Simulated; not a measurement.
## TeO2: pressure and energy above given cell against volume ratio

All results are calculated. Plane-wave density functional theory, PAW datasets, Gaussian smearing 0.05 eV: equation of state, the given cell scaled in volume with shape and atoms relaxed at each volume.

The cell before it is scaled or strained (space group Fm-3m, No. 225):
```
TeO2
1.0
      0.0000     2.6929     2.6929
      2.6929     0.0000     2.6929
      2.6929     2.6929     0.0000
Te O
1 2
Direct
  0.00000 0.00000 0.00000
  0.25000 0.25000 0.25000
  0.75000 0.75000 0.75000
```

Settings of every row: paw set soft_2; functional PBE; spin treatment none; moment partition spheres; spin axis none; wave cutoff 420 eV; k mesh 10x10x10; symmetry use detected.

Atom hubbard u: 0 on all atoms.

Limits: no spin-orbit coupling, which can matter with elements this heavy; the cell comes from a prototype or a list of computed structures and needn't be the stable phase.

| row | volume ratio | V (Å³/atom) | pressure (GPa) | energy above given cell (meV per atom) |
| --- | --- | --- | --- | --- |
| 1 | 0.945 | 12.303 | 10.333 | 21.96 |
| 2 | 0.96 | 12.498 | 7.2 | 11.3 |
| 3 | 0.98 | 12.758 | 3.403 | 2.73 |
| 4 | 1 | 13.019 | 0 | 0 |
| 5 | 1.02 | 13.279 | -3.05 | 2.57 |
| 6 | 1.04 | 13.539 | -5.78 | 9.75 |
| 7 | 1.07 | 13.93 | ? | ? |
| 8 | 1.1 | 14.321 | -12.359 | 54.87 |

Question: what pressure and energy above given cell should row 7 give?

Worked fit of pressure. Take u = (V_r/V)^(2/3) − 1 with V_r = 13.019 Å³ an atom, which is twice the finite (Eulerian) strain; such expansions in the strain, on which the Birch-Murnaghan equation of state is built, carry the rest volume and the bulk modulus. The shown rows have u = 0.03843, 0.0276, 0.01359, 0, -0.0131, -0.02577, -0.06157. Least squares give pressure = −0.0052 + 241.548 × u + 694.71 × u² + 495.5 × u³ GPa; a parabola predicts inner rows, each left out in turn, worse (root mean square 0.016 against 0.0063 GPa). The rows lie off it by 0.001, -0.001, -0.004, 0.005, 0.001, -0.003, 0.000 (root mean square 0.0028 GPa). The pressure vanishes at u = 0.0000, or V = 13.02 Å³ an atom, and there the bulk modulus with shape and atoms relaxed is B = −V dP/dV = (2/3)(1 + u) dP/du = 161 GPa. The withheld row has u = -0.04409, so the fit gives −0.0052 + 241.548 × (-0.04409) + 694.71 × (-0.04409)² + 495.5 × (-0.04409)³ = -9.347 GPa.

The calculation gave -9.348 GPa. The fit lies 0.001 GPa (0.0044 % of the column's range) above it, one unit of the last digit.

Worked fit of energy above given cell. Take u = (V_r/V)^(2/3) − 1 with V_r = 13.019 Å³ an atom, which is twice the finite (Eulerian) strain; such expansions in the strain, on which the Birch-Murnaghan equation of state is built, carry the rest volume and the bulk modulus. The shown rows have u = 0.03843, 0.0276, 0.01359, 0, -0.0131, -0.02577, -0.06157. Least squares give energy above given cell = 0.018 − 1.39 × u + 14723.9 × u² + 4498 × u³ meV per atom; a parabola predicts inner rows, each left out in turn, worse (root mean square 0.15 against 0.019 meV per atom). The rows lie off it by -0.01, 0.01, 0.00, -0.02, 0.02, 0.00, 0.00. Its lowest point lies at u = 0.0000, or V = 13.02 Å³ an atom, and the curvature there gives the bulk modulus with shape and atoms relaxed, B = (4/9)(1 + u)² E″(u)/V = 161 GPa. The withheld row has u = -0.04409, so the fit gives 0.018 − 1.39 × (-0.04409) + 14723.9 × (-0.04409)² + 4498 × (-0.04409)³ = 28.32 meV per atom.

The calculation gave 28.33 meV per atom. The fit lies 0.01 meV per atom (0.018 % of the column's range) below it, one unit of the last digit.

Timing: 8 of the runs behind this (PBE single point; inputs of 3 atoms) took 1.1 to 14 s of wall time each (median 1.2 s), on 2 threads of Arm Neoverse V1. Launch command: `dft run input.yaml --threads 2 --pin off --max-ram 2662MiB --backend cpu --events-out ev --progress --plain --runs-dir out`. The hosts were shared, so the times are rough. The program was a development build.
